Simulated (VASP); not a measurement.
# CaO in VASP: work function with PBE

Aim: the work function of CaO with PBE.

Program: VASP 6.6.1. These are calculated values, not measurements. Logs are shortened: lines on timing, memory, paths and dates and some standing lists are left out, and cuts for length are marked.

### 1 Starting point

The cell holds a slab with vacuum, 16 atoms: a = 3.421 Å, b = 4.838 Å, c = 25.973 Å, α = 90.00°, β = 90.00°, γ = 90.00°.

The cell was built by a generator and needn't be a form met in nature.

### 2 Work function, PBE

Contents of INCAR:

```
  PREC = Accurate
  ENCUT = 520
  EDIFF = 1E-6
  ISMEAR = 0
  SIGMA = 0.03
  LREAL = False
  LASPH = True
  NELM = 80
  ALGO = Fast
  ISIF = 2
  LWAVE = False
  LCHARG = True
  LDIPOL = True
  IDIPOL = 3
  DIPOL = 0.5 0.5 0.500
  GGA = PE
  LVHAR = True
  LVACPOTAV = True
  KPAR = 4
```

Contents of KPOINTS:

```
regular mesh
0
Gamma
  8 5 1
```

Contents of POSCAR:

```
CaO
1.0
    3.4209260200      0.0000000000      0.0000000000
    0.0000000000      4.8379200000      0.0000000000
    0.0000000000      0.0000000000     25.9732447300
Ca O
8 8
Direct
    0.0000000000      0.0000000000      0.2695081100
    0.5000000000      0.5000000000      0.3353634900
    0.0000000000      0.0000000000      0.4012188700
    0.5000000000      0.5000000000      0.4670742600
    0.0000000000      0.0000000000      0.5329257400
    0.5000000000      0.5000000000      0.5987811300
    0.0000000000      0.0000000000      0.6646365100
    0.5000000000      0.5000000000      0.7304918900
    0.0000000000      0.5000000000      0.2695081100
    0.5000000000      0.0000000000      0.3353634900
    0.0000000000      0.5000000000      0.4012188700
    0.5000000000      0.0000000000      0.4670742600
    0.0000000000      0.5000000000      0.5329257400
    0.5000000000      0.0000000000      0.5987811300
    0.0000000000      0.5000000000      0.6646365100
    0.5000000000      0.0000000000      0.7304918900
```

Potentials or basis: VASP PAW PBE potentials, release 64 (Ca_sv, O).

Command:

```bash
$ cat potpaw_PBE.64/Ca_sv/POTCAR potpaw_PBE.64/O/POTCAR > POTCAR
$ mpirun -np 4 vasp_std > vasp.out
```

OUTCAR:

```text
PREC = Accurate
   ENCUT = 520
   EDIFF = 1E-6
   ISMEAR = 0
   LREAL = False
   LASPH = True
   NELM = 80
   ISIF = 2
   GGA = PE

 ion  position               nearest neighbor table
   1  0.000  0.000  0.270-   9 2.42   9 2.42  10 2.42  10 2.42
   2  0.500  0.500  0.335-  10 2.42  10 2.42  11 2.42   9 2.42   9 2.42  11 2.42
   3  0.000  0.000  0.401-  11 2.42  11 2.42  10 2.42  10 2.42  12 2.42  12 2.42
   4  0.500  0.500  0.467-  13 2.42  13 2.42  12 2.42  12 2.42  11 2.42  11 2.42
   5  0.000  0.000  0.533-  12 2.42  12 2.42  13 2.42  13 2.42  14 2.42  14 2.42
   6  0.500  0.500  0.599-  14 2.42  14 2.42  15 2.42  15 2.42  13 2.42  13 2.42
   7  0.000  0.000  0.665-  15 2.42  15 2.42  16 2.42  14 2.42  14 2.42  16 2.42
   8  0.500  0.500  0.730-  16 2.42  16 2.42  15 2.42  15 2.42
   9  0.000  0.500  0.270-   1 2.42   1 2.42   2 2.42   2 2.42
  10  0.500  0.000  0.335-   2 2.42   2 2.42   3 2.42   1 2.42   1 2.42   3 2.42
  11  0.000  0.500  0.401-   3 2.42   3 2.42   2 2.42   2 2.42   4 2.42   4 2.42
  12  0.500  0.000  0.467-   5 2.42   5 2.42   4 2.42   4 2.42   3 2.42   3 2.42
  13  0.000  0.500  0.533-   4 2.42   4 2.42   5 2.42   5 2.42   6 2.42   6 2.42
  14  0.500  0.000  0.599-   6 2.42   6 2.42   7 2.42   7 2.42   5 2.42   5 2.42
  15  0.000  0.500  0.665-   7 2.42   7 2.42   8 2.42   6 2.42   6 2.42   8 2.42
  16  0.500  0.000  0.730-   8 2.42   8 2.42   7 2.42   7 2.42

  LATTYP: Found a simple orthorhombic cell.
 ALAT       =     3.4209260200
 B/A-ratio  =     1.4142135702
 C/A-ratio  =     7.5924602222

  Lattice vectors:

 A1 = (   3.4209260200,   0.0000000000,   0.0000000000)
 A2 = (   0.0000000000,   4.8379200000,   0.0000000000)
 A3 = (   0.0000000000,   0.0000000000,  25.9732447300)

Analysis of symmetry for initial positions (statically):
=====================================================================
 Subroutine PRICEL returns:
 Original cell was already a primitive cell.

 Routine SETGRP: Setting up the symmetry group for a
 simple orthorhombic supercell.

 Subroutine GETGRP returns: Found  8 space group operations
 (whereof  4 operations were pure point group operations)
 out of a pool of  8 trial point group operations.

The static configuration has the point symmetry C_2v.
 The point group associated with its full space group is D_2h.

Analysis of symmetry for dynamics (positions and initial velocities):
=====================================================================
 Subroutine PRICEL returns:
 Original cell was already a primitive cell.

 Routine SETGRP: Setting up the symmetry group for a
 simple orthorhombic supercell.

 Subroutine GETGRP returns: Found  8 space group operations
 (whereof  4 operations were pure point group operations)
 out of a pool of  8 trial point group operations.

The dynamic configuration has the point symmetry C_2v.
 The point group associated with its full space group is D_2h.

 Subroutine INISYM returns: Found  8 space group operations
 (whereof  4 operations are pure point group operations),
 and found     1 'primitive' translations

----------------------------------------------------------------------------------------

                                     Primitive cell

  volume of cell :     429.8615

  direct lattice vectors                    reciprocal lattice vectors
     3.420926020  0.000000000  0.000000000     0.292318511  0.000000000  0.000000000
     0.000000000  4.837920000  0.000000000     0.000000000  0.206700400  0.000000000
     0.000000000  0.000000000 25.973244730     0.000000000  0.000000000  0.038501158

  length of vectors
     3.420926020  4.837920000 25.973244730     0.292318511  0.206700400  0.038501158

  position of ions in fractional coordinates (direct lattice)
     0.000000000  0.000000000  0.269508110
     0.500000000  0.500000000  0.335363490
     0.000000000  0.000000000  0.401218870
     0.500000000  0.500000000  0.467074260
     0.000000000  0.000000000  0.532925740
     0.500000000  0.500000000  0.598781130
[... 8 lines left out ...]
     0.000000000  0.500000000  0.664636510
     0.500000000  0.000000000  0.730491890

  ion indices of the primitive-cell ions
   primitive index   ion index
                 1           1
                 2           2
                 3           3
                 4           4
                 5           5
                 6           6
[... 8 lines left out ...]
                15          15
                16          16

----------------------------------------------------------------------------------------

 KPOINTS: regular mesh

Automatic generation of k-mesh.
 Grid dimensions read from file:
 generate k-points for:    8    5    1

 Generating k-lattice:

  Cartesian coordinates                     Fractional coordinates (reciprocal lattice)
     0.036539814  0.000000000  0.000000000     0.125000000  0.000000000  0.000000000
     0.000000000  0.041340080  0.000000000     0.000000000  0.200000000  0.000000000
     0.000000000  0.000000000  0.038501158     0.000000000  0.000000000  1.000000000

  Length of vectors
     0.036539814  0.041340080  0.038501158

  Shift w.r.t. Gamma in fractional coordinates (k-lattice)
     0.000000000  0.000000000  0.000000000

 Subroutine IBZKPT returns following result:
 ===========================================

 Found     15 irreducible k-points:

 Following reciprocal coordinates:
            Coordinates               Weight
  0.000000  0.000000  0.000000      1.000000
  0.125000  0.000000  0.000000      2.000000
  0.250000  0.000000  0.000000      2.000000
  0.375000  0.000000  0.000000      2.000000
  0.500000  0.000000  0.000000      1.000000
  0.000000  0.200000  0.000000      2.000000
  0.125000  0.200000  0.000000      4.000000
  0.250000  0.200000  0.000000      4.000000
  0.375000  0.200000  0.000000      4.000000
  0.500000  0.200000  0.000000      2.000000
  0.000000  0.400000  0.000000      2.000000
  0.125000  0.400000  0.000000      4.000000
  0.250000  0.400000  0.000000      4.000000
  0.375000  0.400000  0.000000      4.000000
  0.500000  0.400000  0.000000      2.000000
   k-points           NKPTS =     15   k-points in BZ     NKDIM =     15   number of bands    NBANDS=     76
   number of dos      NEDOS =    301   number of ions     NIONS =     16
   total plane-waves  NPLWV = 197568
   dimension x,y,z NGX =    28 NGY =   36 NGZ =  196
   dimension x,y,z NGXF=    56 NGYF=   72 NGZF=  392
   ions per type =               8   8
   NGX,Y,Z   is equivalent  to a cutoff of  13.61, 12.37, 12.55 a.u.
   NGXF,Y,Z  is equivalent  to a cutoff of  27.21, 24.74, 25.09 a.u.
 SYSTEM =  unknown system
   PREC   = accura    normal or accurate (medium, high low for compatibility)
   ISTART =      0    job   : 0-new  1-cont  2-samecut
   ICHARG =      2    charge: 1-file 2-atom 10-const
   ISPIN  =      1    spin polarized calculation?
   LNONCOLLINEAR =      F non collinear calculations
   LSORBIT =      F    spin-orbit coupling
   LASPH  =      T    aspherical Exc in radial PAW
   ENCUT  =  520.0 eV  38.22 Ry    6.18 a.u.   6.36  9.00 48.29*2*pi/ulx,y,z
   NELM   =     80;   NELMIN=  2; NELMDL= -5     # of ELM steps
   EDIFF  = 0.1E-05   stopping-criterion for ELM
   LREAL  =      F    real-space projection
   EDIFFG = 0.1E-04   stopping-criterion for IOM
   NSW    =      0    number of steps for IOM
   IBRION =     -1    ionic relax: 0-MD 1-quasi-New 2-CG
   NFREE  =      0    steps in history (QN), initial steepest desc. (CG)
   ISIF   =      2    stress and relaxation
   ISYM   =      2    0-nonsym 1-usesym 2-fastsym
   POTIM  = 0.5000    time-step for ionic-motion
   TEBEG  =    0.0;   TEEND  =   0.0 temperature during run
   PSTRESS=    0.0 pullay stress
   NELECT =     128.0000    total number of electrons
   NUPDOWN=      -1.0000    fix difference up-down
   EMIN   =  10.00;   EMAX   =-10.00  energy-range for DOS
   EFERMI =   0.00;   METHOD = LEGACY
   ISMEAR =     0;   SIGMA  =   0.03  broadening in eV -4-tet -1-fermi 0-gaus
   EFERMI_NEDOS =   21; number of points for ismear=-14 and -15
   IALGO  =     68    algorithm
   IMIX   =      4    mixing-type and parameters
     AMIX     =   0.40;   BMIX     =  1.00
     AMIX_MAG =   1.60;   BMIX_MAG =  1.00
  volume/ion in A,a.u.               =      26.87       181.30
  Fermi-wavevector in a.u.,A,eV,Ry     =   1.093206  2.065860 16.260311  1.195099
  Thomas-Fermi vector in A             =   2.229487
   LORBIT       =      0    0 simple, 1 ext, 2 COOP (PROOUT), +10 PAW based schemes
   GGA     = PE    functional components
   LHFCALC =     F    Hartree Fock is set to
   AEXX    =    0.0000 exact exchange contribution
   IVDW    =     0    specifies the selected vdW correction
   LEPSILON=     F    determine dielectric tensor
   LRPA    =     F    only Hartree local field effects (RPA)
 non-spin polarized calculation
 RMM-DIIS sequential band-by-band and
 Gauss-broadening in eV      SIGMA  =   0.03
  energy-cutoff  :      520.00
  volume of cell :      429.86
 maximum number of plane-waves:     11622
 NGX is ok and might be reduce to    28
   NGX = 13   NGY = 17   NGZ = 97

 number of electron     127.9999958 magnetization

 dipolmoment           0.000000      0.000000     -0.000000 electrons x Angstroem

 Free energy of the ion-electron system (eV)
  ---------------------------------------------------
  ext. energy  EPLUGINS =         0.00000000
  ---------------------------------------------------
  free energy    TOTEN  =       -99.06342529 eV

  energy without entropy =      -99.06342529  energy(sigma->0) =      -99.06342529

 E-fermi :   0.3074     XC(G=0):  -6.0995

 val. band max:        0.0352064971   @ k =   0.0000   0.0000   0.0000
 cond. band min:       1.8782927743   @ k =   0.0000   0.0000   0.0000
 fundamental gap:      1.8430862772
 Fermi energy:         0.3073743269

 k-point     1 :       0.0000    0.0000    0.0000
  band No.  band energies     occupation
      1     -39.8434      2.00000
      2     -39.8434      2.00000
      3     -38.6863      2.00000
      4     -38.6742      2.00000
      5     -38.5750      2.00000
      6     -38.5259      2.00000
[... 68 lines left out ...]
     75       5.4637      0.00000
     76       5.5154      0.00000

 k-point     2 :       0.1250    0.0000    0.0000
  band No.  band energies     occupation
      1     -39.8393      2.00000
      2     -39.8393      2.00000
      3     -38.6796      2.00000
      4     -38.6688      2.00000
      5     -38.5702      2.00000
      6     -38.5244      2.00000
[... 68 lines left out ...]
     75       5.1682      0.00000
     76       5.2546      0.00000

 k-point     3 :       0.2500    0.0000    0.0000
  band No.  band energies     occupation
      1     -39.8293      2.00000
      2     -39.8293      2.00000
      3     -38.6633      2.00000
      4     -38.6559      2.00000
      5     -38.5577      2.00000
      6     -38.5217      2.00000
[... 937 lines left out ...]
     75       6.2404      0.00000
     76       6.4311      0.00000

 k-point    15 :       0.5000    0.4000    0.0000
  band No.  band energies     occupation
      1     -39.8146      2.00000
      2     -39.8146      2.00000
      3     -38.6376      2.00000
      4     -38.6376      2.00000
      5     -38.5283      2.00000
      6     -38.5283      2.00000
[... 68 lines left out ...]
     75       6.3162      0.00000
     76       6.3571      0.00000

------------------------ aborting loop because EDIFF is reached ----------------------------------------

  FORCE on cell =-STRESS in cart. coord.  units (eV):
  Direction    XX          YY          ZZ          XY          YZ          ZX
  --------------------------------------------------------------------------------------
  -------------------------------------------------------------------------------------
  Total        2.5931323    -10.8367439     -4.2554252      0.0000000      0.0000000      0.0000000
  in kB        9.6651074    -40.3906478    -15.8607957      0.0000000      0.0000000      0.0000000
  external PRESSURE =     -15.5287787 kB  Pullay stress =       0.0000000 kB

 VOLUME and BASIS-vectors are now :
 -----------------------------------------------------------------------------
  energy-cutoff  :      520.00
  volume of cell :      429.86
      direct lattice vectors                 reciprocal lattice vectors
     3.420926020  0.000000000  0.000000000     0.292318511  0.000000000  0.000000000
     0.000000000  4.837920000  0.000000000     0.000000000  0.206700400  0.000000000
     0.000000000  0.000000000 25.973244730     0.000000000  0.000000000  0.038501158

 POSITION                                       TOTAL-FORCE (eV/Angst)
 -----------------------------------------------------------------------------------
      0.00000      0.00000      7.00000         0.000000      0.000000      0.714612
      1.71046      2.41896      8.71048         0.000000      0.000000     -0.951739
      0.00000      0.00000     10.42096         0.000000      0.000000      0.102110
      1.71046      2.41896     12.13143         0.000000      0.000000     -0.042996
      0.00000      0.00000     13.84181         0.000000      0.000000      0.042996
      1.71046      2.41896     15.55229         0.000000      0.000000     -0.102110
[... 8 lines left out ...]
      0.00000      2.41896     17.26277         0.000000      0.000000      0.730786
      1.71046      0.00000     18.97324         0.000000      0.000000     -0.705658
 -----------------------------------------------------------------------------------
    total drift:                                0.000000      0.000000     -0.000000

  FREE ENERGIE OF THE ION-ELECTRON SYSTEM (eV)
  ---------------------------------------------------
  free  energy   TOTEN  =       -99.0634252887 eV

  energy  without entropy=      -99.0634252887  energy(sigma->0) =      -99.06342529

 vacuum level on the upper side and lower side of the slab         3.506         3.506
```

It took 8.1 min on 4 MPI ranks of Intel Xeon Platinum 8259CL at 2.50GHz (Skylake/Cascade Lake), shared host; peak memory 0.68 GiB.

Results:

| Quantity | Value |
| --- | --- |
| Free energy | -99.0634 eV |
| Largest force | 0.952 eV/Å |
| Band gap on the k mesh | 1.84 eV, direct |
| Ionisation potential of the upper face | 3.47 eV |

Forces on the atoms (eV/Å):
```
Ca   0.000  0.000  0.715
Ca   0.000  0.000 -0.952
Ca   0.000  0.000  0.102
Ca   0.000  0.000 -0.043
Ca   0.000  0.000  0.043
Ca   0.000  0.000 -0.102
Ca   0.000  0.000  0.952
Ca   0.000  0.000 -0.715
O    0.000  0.000  0.706
O    0.000  0.000 -0.731
O    0.000  0.000  0.218
O    0.000  0.000 -0.078
O    0.000  0.000  0.078
O    0.000  0.000 -0.218
O    0.000  0.000  0.731
O    0.000  0.000 -0.706
```

Levels at points of the mesh, in eV from the valence-band top:
```
           k point  band 60  band 61  band 62  band 63  band 64  band 65  band 66  band 67  band 68  band 69
(0.00, 0.00, 0.00)    -0.69    -0.62    -0.62    -0.01     0.00     1.84     1.90     2.76     3.04     3.72
(0.50, 0.00, 0.00)    -0.97    -0.55    -0.55    -0.51    -0.51     2.86     2.86     3.37     3.37     3.62
```
